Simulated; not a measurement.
Theory: DFT PBE, scalar-relativistic, plane waves, PAW. All cells share a 420 eV cutoff and Γ-centred k meshes spaced at most about 0.3 Å⁻¹ (about 0.25 or finer for metals, 2π included). No spin polarisation.

These are static total energies at zero pressure.

Question: Order these relaxed structures of Cd₄S by energy, lowest first, with the energy over the lowest of them.
A.

```
Cd S
1.0
    -3.21312    3.21312    3.21312
     3.21312   -3.21312    3.21312
     3.21312    3.21312   -3.21312
Cd S
4 1
Direct
  0.50000 0.50000 0.50000
  0.50000 0.00000 0.00000
  0.00000 0.00000 0.50000
  0.00000 0.50000 0.00000
  0.00000 0.00000 0.00000
```

B.

```
Cd S
1.0
     5.11004    0.00000    0.00000
    -2.55502    4.42542    0.00000
     0.00000    0.00000    5.99487
Cd S
4 1
Direct
  0.33333 0.66667 0.00000
  0.66667 0.33333 0.00000
  0.33333 0.66667 0.50000
  0.66667 0.33333 0.50000
  0.00000 0.00000 0.00000
```

Answer: B (0 meV/atom), A (31 meV/atom). Forms: B P6/mmm; A Im-3m. Counting Cd atoms around S (those within 1.25 times the shortest such distance or 1.15 times the sum of covalent radii; the shortest distance is added where it is long for a bond): B has S 6 from 3.0 Å; A has S 8. Both come from invented guesses. The lowest form computed isn't among them: it has space group P4/mmm (No. 123), 34.9 Å³/atom and lies 29 meV/atom below the best shown. Even the lowest of the cells shown lies +0.15 eV/atom against the elements.

Cells relaxed within their symmetry can be saddle points. Some types were kept out of the candidates beforehand, so the set may lack a known form.
